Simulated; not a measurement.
Computed with DFT PBE, scalar-relativistic, plane waves, PAW, and for the lanthanide a 4f-in-core norm-conserving potential. All cells share a 660 eV cutoff and Γ-centred k meshes spaced about 0.3 Å⁻¹ or finer (0.25 for metals, 2π included). No spin polarisation.

All energies are static (0 K, no zero-point motion).

Two forms of NdTl2P3 were relaxed alike.

A. Space group Pmm2 (No. 25), orthorhombic, a = 4.413 Å, b = 4.595 Å, c = 7.550 Å. Nd has 3 P at 2.80–2.89 Å and 6 Tl at 3.45–3.52 Å; Tl on its first site is surrounded by 2 P at 3.10 Å, 8 P at 3.30–3.45 Å and 2 Nd at 3.45 Å; around Tl on its second site lie 2 P at 3.15 Å, 4 P at 3.48 Å and 4 Nd at 3.52 Å; around P on its first site lie 1 P at 2.18 Å, 2 P at 2.33 Å, 2 Tl at 3.15 Å and 4 Tl at 3.45 Å; P on its second site is surrounded by 1 P at 2.18 Å, 2 Nd at 2.80 Å and 4 Tl at 3.30 Å; 1 more site not described.

B. Space group P3m1 (No. 156), trigonal, a = 5.384 Å, c = 6.665 Å. Nd is surrounded by 6 P at 2.96 Å and 5 Tl at 3.33–3.46 Å; Tl on its first site has 2 Nd at 3.33–3.34 Å, 6 P at 3.43 Å and 3 Tl at 3.61 Å; Tl on its second site is surrounded by 3 P at 3.25 Å, 3 Nd at 3.46 Å and 3 Tl at 3.61 Å; P has 2 P at 2.31 Å, 2 Nd at 2.96 Å, 2 P at 3.08 Å and 3 Tl at 3.25–3.43 Å.

Task: Which would you expect to be lower, and how large is the difference?

Result: A is lower, by 58 meV/atom. A has space group Pmm2 (No. 25), 25.5 Å³/atom and no gap on its mesh; B has space group P3m1 (No. 156), 27.9 Å³/atom and no gap. Counting P atoms around Nd and Tl (those within 1.25 times the shortest such distance or 1.15 times the sum of covalent radii, 1.27 where that leaves under three; a plus sign parts nearer from farther groups; the shortest distance is added where it exceeds 1.18 times the sum of covalent radii; a slash parts the counts of unlike sites), A has Nd 3, Tl 2+4 from 3.1 Å/10 from 3.1 Å and B has Nd 6, Tl 3 from 3.2 Å/6 from 3.4 Å. A holds P–P chains (shortest 2.18 Å); B holds P–P units of three or more atoms (shortest 2.31 Å). The denser one is the lower, and pressure would at first widen the difference. Both come from trial cells of a structure search, whose lowest cell (P-4m2, 23.5 Å³/atom) lies 68 meV/atom below the lower of the two.

These runs have no spin–orbit coupling, which can matter for Tl. Cells relaxed within their symmetry can be saddle points. Some structure types and database cells were kept out of the candidates from the start, so a known form may be missing.

The lanthanide is trivalent by construction, without f bands, f moments or other valences.

Time and hardware: 3 of the runs behind this (PBE cell relaxation; inputs of 6 atoms) took 4 to 12 min of wall time each, on one thread of Arm Neoverse V2. Launch command: `dft run input.yaml --threads 1 --pin off --max-ram 2816MiB --backend cpu --events-out ev --progress --plain --runs-dir out`. The hosts were shared with other jobs. The program was a development build.
